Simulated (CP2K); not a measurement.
## PtS2: one setting at a time in CP2K

Simulated with CP2K 2026.2. This is a test of settings. The cell was built from a prototype and was relaxed with r2SCAN+rVV10 in plane waves (unnamed code). Not every such cell is a known phase. All runs are without spin polarisation.

It is trigonal, R-3m (No. 166); a = 3.529 Å, c = 16.569 Å in the conventional setting, 19.85 Å³ an atom. Around Pt lie 6 S at 2.39 Å; around S lie 3 Pt at 2.39 Å.

The base run uses PBE in the DZVP-MOLOPT-SR basis.

```
&GLOBAL
 PROJECT run
 RUN_TYPE ENERGY_FORCE
 PRINT_LEVEL LOW
&END GLOBAL
&FORCE_EVAL
 METHOD QS
 STRESS_TENSOR ANALYTICAL
 &DFT
  BASIS_SET_FILE_NAME BASIS_MOLOPT
  POTENTIAL_FILE_NAME GTH_POTENTIALS
  &QS
   EXTRAPOLATION USE_GUESS
  &END QS
  &MGRID
   CUTOFF 350
   REL_CUTOFF 50
  &END MGRID
  &XC
   &XC_FUNCTIONAL PBE
   &END XC_FUNCTIONAL
  &END XC
  &KPOINTS
   SCHEME MONKHORST-PACK 5 5 5
   SYMMETRY F
   FULL_GRID F
  &END KPOINTS
  &SCF
   ADDED_MOS 9
   EPS_SCF 1e-6
   MAX_SCF 80
   &DIAGONALIZATION
   &END DIAGONALIZATION
   &MIXING
    METHOD BROYDEN_MIXING
    ALPHA 0.3
   &END MIXING
   &SMEAR
    METHOD FERMI_DIRAC
    ELECTRONIC_TEMPERATURE [K] 232
   &END SMEAR
   &PRINT
    &ITERATION_INFO
    &END ITERATION_INFO
   &END PRINT
  &END SCF
  &PRINT
   &BAND_STRUCTURE
    FILE_NAME bands.bs
    ADDED_MOS 6
    &KPOINT_SET
     UNITS B_VECTOR
     SPECIAL_POINT 0.00000000 0.00000000 0.00000000
     NPOINTS 0
    &END KPOINT_SET
    &KPOINT_SET
     UNITS B_VECTOR
     SPECIAL_POINT 0.50000000 0.50000000 0.50000000
     NPOINTS 0
    &END KPOINT_SET
    &KPOINT_SET
     UNITS B_VECTOR
     SPECIAL_POINT 0.81065321 0.18934679 0.50000000
     NPOINTS 0
    &END KPOINT_SET
    &KPOINT_SET
     UNITS B_VECTOR
     SPECIAL_POINT 0.50000000 -0.18934679 0.18934679
     NPOINTS 0
    &END KPOINT_SET
    &KPOINT_SET
     UNITS B_VECTOR
     SPECIAL_POINT 0.50000000 0.00000000 0.00000000
     NPOINTS 0
    &END KPOINT_SET
    &KPOINT_SET
     UNITS B_VECTOR
     SPECIAL_POINT 0.34467339 -0.34467339 0.00000000
     NPOINTS 0
    &END KPOINT_SET
    &KPOINT_SET
     UNITS B_VECTOR
     SPECIAL_POINT 0.65532661 0.00000000 0.34467339
     NPOINTS 0
    &END KPOINT_SET
    &KPOINT_SET
     UNITS B_VECTOR
     SPECIAL_POINT 0.50000000 0.00000000 0.50000000
     NPOINTS 0
    &END KPOINT_SET
    &KPOINT_SET
     UNITS B_VECTOR
     SPECIAL_POINT 0.19270800 0.19270800 0.36718800
     NPOINTS 0
    &END KPOINT_SET
    &KPOINT_SET
     UNITS B_VECTOR
     SPECIAL_POINT 0.00000000 0.24218800 -0.24218800
     NPOINTS 0
    &END KPOINT_SET
    &KPOINT_SET
     UNITS B_VECTOR
     SPECIAL_POINT 0.25000000 0.25000000 -0.50000000
     NPOINTS 0
    &END KPOINT_SET
   &END BAND_STRUCTURE
  &END PRINT
 &END DFT
 &SUBSYS
  &CELL
   A 5.88685410 0.00000000 0.00000000
   B 4.82915547 3.36664650 0.00000000
   C 4.82915547 1.51717477 3.00541001
  &END CELL
  &COORD
   SCALED
   Pt 0.00000000 0.00000000 0.00000000
   S 0.25830479 0.25830479 0.25830479
   S 0.74169521 0.74169521 0.74169521
  &END COORD
  &KIND Pt
   BASIS_SET DZVP-MOLOPT-SR-GTH
   POTENTIAL GTH-PBE
  &END KIND
  &KIND S
   BASIS_SET DZVP-MOLOPT-SR-GTH
   POTENTIAL GTH-PBE
  &END KIND
 &END SUBSYS
 &PRINT
  &STRESS_TENSOR
  &END STRESS_TENSOR
  &FORCES
  &END FORCES
 &END PRINT
&END FORCE_EVAL
```

Command: `cp2k.psmp -i run.inp`. It took 15 s on 2 threads of Arm Neoverse V1, on a shared host, peak memory 0.38 GiB.

It converged with a gap of 1.05 eV and a pressure of 3.64 GPa (positive in compression). Pressures on CP2K's grid carry noise of some tenths of a GPa.

Each further run moved one setting: CUTOFF (density grid cutoff in Ry); ELECTRONIC_TEMPERATURE (smearing temperature in K); ALPHA (mixing weight). Changes are from the base run, which isn't itself converged in every setting; energies of another Hamiltonian, functional, basis or charge aren't compared, and those at a high electronic temperature are mostly its entropy term. CP2K's gap is over the listed points.

```
                      setting  how it ended  gap change (eV)  energy change (meV/atom)  pressure change (GPa)  time (s)
                 CUTOFF = 120     converged             0.00                     -12.9                   0.99        12
ELECTRONIC_TEMPERATURE = 3000     converged             0.00                      -7.5                   0.14        15
ELECTRONIC_TEMPERATURE = 1000     converged             0.00                       0.0                   0.00        15
                  ALPHA = 0.6     converged             0.00                       0.0                   0.00        13
                 CUTOFF = 280     converged             0.00                      -0.1                   0.00        14
CUTOFF = 30 (poor on purpose)     converged            -0.88                   -3710.6                  88.54       9.6
```

ELECTRONIC_TEMPERATURE = 1000 changes nothing that matters here. ALPHA = 0.6 changes nothing that matters here. CUTOFF = 280 changes nothing that matters here.

No spin-orbit coupling is included; it can move band edges with weight on the heavy atoms by tenths of an eV.
